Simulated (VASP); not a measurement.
# KCl: convergence, response to an epitaxial strain

KCl, Fm-3m (no. 225), 8 atoms in the cell. PBE, relaxations at fixed in-plane lattice; PAW potentials K_sv, Cl (PBE set). VASP 6.6.1.

Wanted: D ln c / d ln a, c relaxed at each in-plane lattice within 0.03 d ln c / d ln a; biaxial modulus within 3 %.

D ln c / d ln a, c relaxed at each in-plane lattice: «no result» marks runs set aside, mostly because c didn't follow the strain when the relaxation stopped at once.

The series start from Cutoff ENCUT (eV): 350; k mesh: 4 × 4 × 4; EDIFFG: -0.002; Largest in-plane strain: 0.02. Each series keeps the choices made before it, and each single choice may use up half of a tolerance. Times cover all steps of a run.

## Cutoff ENCUT (eV)

| Cutoff ENCUT (eV) | D ln c / d ln a, c relaxed at each in-plane lattice (d ln c / d ln a) | Biaxial modulus (GPa) |
|---|---|---|
| 250 | -0.255 | 54.08 |
| 300 | -0.308 | 45 |
| 350 | -0.337 | 41.73 |
| 400 | -0.351 | 40.95 |
| 450 (reference) | -0.349 | 41.17 |

Chosen: 350, the loosest value from which every tighter one stays within half of the tolerance.

## k mesh

| k mesh | D ln c / d ln a, c relaxed at each in-plane lattice (d ln c / d ln a) | Biaxial modulus (GPa) |
|---|---|---|
| 2 × 2 × 2 | -0.330 | 42.02 |
| 3 × 3 × 3 | -0.336 | 41.74 |
| 4 × 4 × 4 | -0.337 | 41.73 |
| 5 × 5 × 5 (reference) | -0.337 | 41.75 |

Chosen: 2 × 2 × 2.

## EDIFFG

| EDIFFG | D ln c / d ln a, c relaxed at each in-plane lattice (d ln c / d ln a) | Biaxial modulus (GPa) |
|---|---|---|
| -0.05 | no result | no result |
| -0.02 | no result | no result |
| -0.01 | -0.332 | 42.01 |
| -0.005 | -0.325 | 42.05 |
| -0.002 | -0.330 | 42.02 |
| -0.0005 (reference) | -0.335 | 41.99 |

Chosen: -0.01.

## Largest in-plane strain

| Largest in-plane strain | D ln c / d ln a, c relaxed at each in-plane lattice (d ln c / d ln a) | Biaxial modulus (GPa) |
|---|---|---|
| 0.03 | -0.330 | 42.59 |
| 0.02 (reference) | -0.332 | 42.01 |
| 0.01 | no result | no result |
| 0.005 | no result | no result |

Chosen: 0.03, the loosest value from which every tighter one stays within half of the tolerance (runs without a result left aside).

## All choices together

| Input | D ln c / d ln a, c relaxed at each in-plane lattice (d ln c / d ln a) | Biaxial modulus (GPa) |
|---|---|---|
| only the atoms relax, so c stays (naive) | 0.000 | 43.95 |
| chosen settings | -0.332 | 42.01 |
| reference settings throughout | -0.346 | 41.19 |

The chosen settings stay within the tolerance of the reference run, but the reference itself isn't shown to be converged in: Largest in-plane strain.

The joint check then changed Largest in-plane strain from 0.03 to 0.02, and the input below holds these values.

## The input

INCAR.step1:
```
SYSTEM = KCl
PREC     = Accurate       ! precision mode
ENCUT    = 350            ! plane-wave cutoff, eV
EDIFF    = 1E-8           ! SCF threshold, eV
ISMEAR   = 0              ! smearing method
SIGMA    = 0.05           ! smearing width, eV
LREAL    = .False.        ! projectors in reciprocal space
LASPH    = .True.         ! aspherical terms in the spheres
NELM     = 100            ! most SCF steps
ALGO     = Normal         ! electronic algorithm
LWAVE    = .False.        ! write WAVECAR
LCHARG   = .False.        ! write CHGCAR
IBRION   = 2              ! ionic algorithm
NSW      = 60             ! ionic steps
ISIF     = 3              ! what is computed and relaxed
EDIFFG   = -0.002         ! ionic threshold
POTIM    = 0.5            ! step
KPAR     = 2             
```

INCAR.step2, as INCAR.step1 but for:
```
- EDIFFG = -0.002
+ EDIFFG = -0.01
+ LATTICE_CONSTRAINTS = .FALSE. .FALSE. .TRUE.
```

KPOINTS:
```
Automatic mesh
0
Gamma
  2 2 2
  0 0 0
```

POSCAR.step1:
```
KCl
1.0
    6.2929400000      0.0000000000      0.0000000000
    0.0000000000      6.2929400000      0.0000000000
    0.0000000000      0.0000000000      6.2929400000
K Cl
4 4
Direct
    0.0000000000      0.0000000000      0.0000000000
    0.0000000000      0.5000000000      0.5000000000
    0.5000000000      0.0000000000      0.5000000000
    0.5000000000      0.5000000000      0.0000000000
    0.5000000000      0.0000000000      0.0000000000
    0.5000000000      0.5000000000      0.5000000000
    0.0000000000      0.0000000000      0.5000000000
    0.0000000000      0.5000000000      0.0000000000
```

POSCAR.step2:
```
KCl
1.0
    6.3854185226      0.0000000000      0.0000000000
    0.0000000000      6.3854185226      0.0000000000
    0.0000000000      0.0000000000      6.3854185226
K Cl
4 4
Direct
    0.0000000000      0.0000000000      0.0000000000
    0.0000000000      0.5000000000      0.5000000000
    0.5000000000      0.0000000000      0.5000000000
    0.5000000000      0.5000000000      0.0000000000
    0.5000000000      0.0000000000      0.0000000000
    0.5000000000      0.5000000000      0.5000000000
    0.0000000000      0.0000000000      0.5000000000
    0.0000000000      0.5000000000      0.0000000000
```

POSCAR.step4:
```
KCl
1.0
    6.2577101521      0.0000000000      0.0000000000
    0.0000000000      6.2577101521      0.0000000000
    0.0000000000      0.0000000000      6.3854185226
K Cl
4 4
Direct
    0.0000000000      0.0000000000      0.0000000000
    0.0000000000      0.5000000000      0.5000000000
    0.5000000000      0.0000000000      0.5000000000
    0.5000000000      0.5000000000      0.0000000000
    0.5000000000      0.0000000000      0.0000000000
    0.5000000000      0.5000000000      0.5000000000
    0.0000000000      0.0000000000      0.5000000000
    0.0000000000      0.5000000000      0.0000000000
```

POSCAR.step6:
```
KCl
1.0
    6.3215643373      0.0000000000      0.0000000000
    0.0000000000      6.3215643373      0.0000000000
    0.0000000000      0.0000000000      6.3854185226
K Cl
4 4
Direct
    0.0000000000      0.0000000000      0.0000000000
    0.0000000000      0.5000000000      0.5000000000
    0.5000000000      0.0000000000      0.5000000000
    0.5000000000      0.5000000000      0.0000000000
    0.5000000000      0.0000000000      0.0000000000
    0.5000000000      0.5000000000      0.5000000000
    0.0000000000      0.0000000000      0.5000000000
    0.0000000000      0.5000000000      0.0000000000
```

POSCAR.step8:
```
KCl
1.0
    6.4492727078      0.0000000000      0.0000000000
    0.0000000000      6.4492727078      0.0000000000
    0.0000000000      0.0000000000      6.3854185226
K Cl
4 4
Direct
    0.0000000000      0.0000000000      0.0000000000
    0.0000000000      0.5000000000      0.5000000000
    0.5000000000      0.0000000000      0.5000000000
    0.5000000000      0.5000000000      0.0000000000
    0.5000000000      0.0000000000      0.0000000000
    0.5000000000      0.5000000000      0.5000000000
    0.0000000000      0.0000000000      0.5000000000
    0.0000000000      0.5000000000      0.0000000000
```

POSCAR.step10:
```
KCl
1.0
    6.5131268930      0.0000000000      0.0000000000
    0.0000000000      6.5131268930      0.0000000000
    0.0000000000      0.0000000000      6.3854185226
K Cl
4 4
Direct
    0.0000000000      0.0000000000      0.0000000000
    0.0000000000      0.5000000000      0.5000000000
    0.5000000000      0.0000000000      0.5000000000
    0.5000000000      0.5000000000      0.0000000000
    0.5000000000      0.0000000000      0.0000000000
    0.5000000000      0.5000000000      0.5000000000
    0.0000000000      0.0000000000      0.5000000000
    0.0000000000      0.5000000000      0.0000000000
```

Commands (each step's output is kept before the next begins):
```
cat potpaw_PBE.64/K_sv/POTCAR potpaw_PBE.64/Cl/POTCAR > POTCAR
cp INCAR.step1 INCAR
cp POSCAR.step1 POSCAR
mpirun -np 4 vasp_std > vasp.out
# POSCAR: the relaxed cell with a and b scaled by 1
cp INCAR.step2 INCAR
cp POSCAR.step2 POSCAR
mpirun -np 4 vasp_std > vasp.out
cp CONTCAR POSCAR
mpirun -np 4 vasp_std > vasp.out
# POSCAR: the relaxed cell with a and b scaled by 0.98
cp POSCAR.step4 POSCAR
mpirun -np 4 vasp_std > vasp.out
cp CONTCAR POSCAR
mpirun -np 4 vasp_std > vasp.out
# POSCAR: the relaxed cell with a and b scaled by 0.99
cp POSCAR.step6 POSCAR
mpirun -np 4 vasp_std > vasp.out
cp CONTCAR POSCAR
mpirun -np 4 vasp_std > vasp.out
# POSCAR: the relaxed cell with a and b scaled by 1.01
cp POSCAR.step8 POSCAR
mpirun -np 4 vasp_std > vasp.out
cp CONTCAR POSCAR
mpirun -np 4 vasp_std > vasp.out
# POSCAR: the relaxed cell with a and b scaled by 1.02
cp POSCAR.step10 POSCAR
mpirun -np 4 vasp_std > vasp.out
cp CONTCAR POSCAR
mpirun -np 4 vasp_std > vasp.out
```

The chosen input took VASP 6.6.1 108 s on 4 cores (Intel Xeon 6975P-C (Granite Rapids)), a shared host.

## An input that fails: the whole cell relaxes, so the strain is gone

It runs to its end, but against the unchanged starting input it is off by 0.336 d ln c / d ln a in the D ln c / d ln a, c relaxed at each in-plane lattice, 99 % in the biaxial modulus.

Changes against the starting input:
```
(steps 2 and 3 and 4 and 5 and 6 and 7 and 8 and 9 and 10 and 11)
- LATTICE_CONSTRAINTS = .FALSE. .FALSE. .TRUE.
```
